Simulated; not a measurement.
**Be3Cd2S: competing structures**

The calculation used DFT PBE, scalar-relativistic, plane waves, PAW. All cells share a 420 eV cutoff and Γ-centred k meshes spaced at most about 0.3 Å⁻¹ (about 0.25 or finer for metals, 2π included). No spin polarisation.

Energies over the elements count from the elements' standard structures at the same level, with no fitted energy shifts.

All energies are static (0 K, no zero-point motion). The comparison covers the computed candidates alone. The k mesh leaves some 4 meV/atom of noise in the energy of each metallic cell. The reference form of S is held partly by dispersion forces, which this level lacks.

Invented guesses were relaxed alike, and ends that match in structure were merged. ΔE counts from the first row. Coordination counts Be or Cd atoms around S (for each partner element, those within 1.25 times its shortest distance or 1.15 times the sum of covalent radii, where it is the nearest in units of that sum or under 1.3; a plus sign parts groups by distance over the sum of covalent radii; the shortest distance is added where it exceeds 1.18 times the sum of covalent radii). The ends were matched against large subsets of the Crystallography Open Database and the Materials Project, so a missing match doesn't prove that a structure is unreported.

```csv
#,reached from,type and space group,atoms,Å³/atom,coordination,ΔE (meV/atom),gap on mesh (eV),in databases
1,Sr2Al3Ge type (P-6m2),P-6m2 (No. 187),6,21.0,S 3,0,0.00,no match
2,random cell,P6/mmm (No. 191),6,15.3,S 6 from 2.4 Å,64,0.00,no match
3,random cell,P6/mmm (No. 191),6,24.6,S 2,167,0.00,no match
4,Ti2Be3Ga type (R-3m),R-3m (No. 166),6,14.5,S 12+2,170,0.00,no match
5,ScCo3B2 type (P6/mmm),P6/mmm (No. 191),6,16.2,S 6 from 3.0 Å,523,0.00,no match
6,random cell,P4/mmm (No. 123),6,18.1,S 2+4,533,0.00,no match
```

The lowest: Space group P-6m2 (No. 187), hexagonal, a = 3.608 Å, c = 11.192 Å. Be on its first site has 3 Be at 2.08 Å and 6 Cd at 2.62 Å; Be on its second site has 3 S at 2.08 Å and 6 Be at 3.61 Å; Be on its third site is surrounded by 3 Be at 2.08 Å and 6 Cd at 2.62 Å; Cd is surrounded by 6 Be at 2.62 Å and 1 Cd at 3.16 Å; S has 3 Be at 2.08 Å. Its energy over the elements is +0.19 eV/atom. A positive value: parting into the elements would lower its energy. An observed structure of this formula, if there is one, may be missing.

```cif
data_structure
_symmetry_space_group_name_H-M 'P-6m2'
_symmetry_Int_Tables_number 187
_cell_length_a 3.6076
_cell_length_b 3.6076
_cell_length_c 11.1920
_cell_angle_alpha 90.000
_cell_angle_beta 90.000
_cell_angle_gamma 120.000
_cell_volume 126.15
loop_
_atom_site_label
_atom_site_type_symbol
_atom_site_symmetry_multiplicity
_atom_site_Wyckoff_symbol
_atom_site_fract_x
_atom_site_fract_y
_atom_site_fract_z
_atom_site_occupancy
Be1 Be 1 f 0.66667 0.33333 0.50000 1
Be2 Be 1 a 0.00000 0.00000 0.00000 1
Be3 Be 1 b 0.00000 0.00000 0.50000 1
Cd1 Cd 2 h 0.33333 0.66667 0.35872 1
S1 S 1 e 0.66667 0.33333 0.00000 1
```

The second: Space group P6/mmm (No. 191), hexagonal, a = 4.820 Å, c = 4.565 Å. Around Be lie 4 Be at 2.41 Å, 2 S at 2.41 Å and 4 Cd at 2.67 Å; around Cd lie 6 Be at 2.67 Å and 3 Cd at 2.78 Å; S has 6 Be at 2.41 Å. Counting Be or Cd atoms around S, the first has S 3 and the second has S 6 from 2.4 Å. Cells relaxed within their symmetry can be saddle points.

```
CELL_PARAMETERS angstrom
4.82009 0.00000 0.00000
-2.41004 4.17432 0.00000
0.00000 0.00000 4.56451
ATOMIC_POSITIONS crystal
Be 0.50000 0.00000 0.00000
Be 0.00000 0.50000 0.00000
Be 0.50000 0.50000 0.00000
Cd 0.33333 0.66667 0.50000
Cd 0.66667 0.33333 0.50000
S 0.00000 0.00000 0.00000
```

Some types were kept out of the candidates beforehand, so the set may lack a known form.
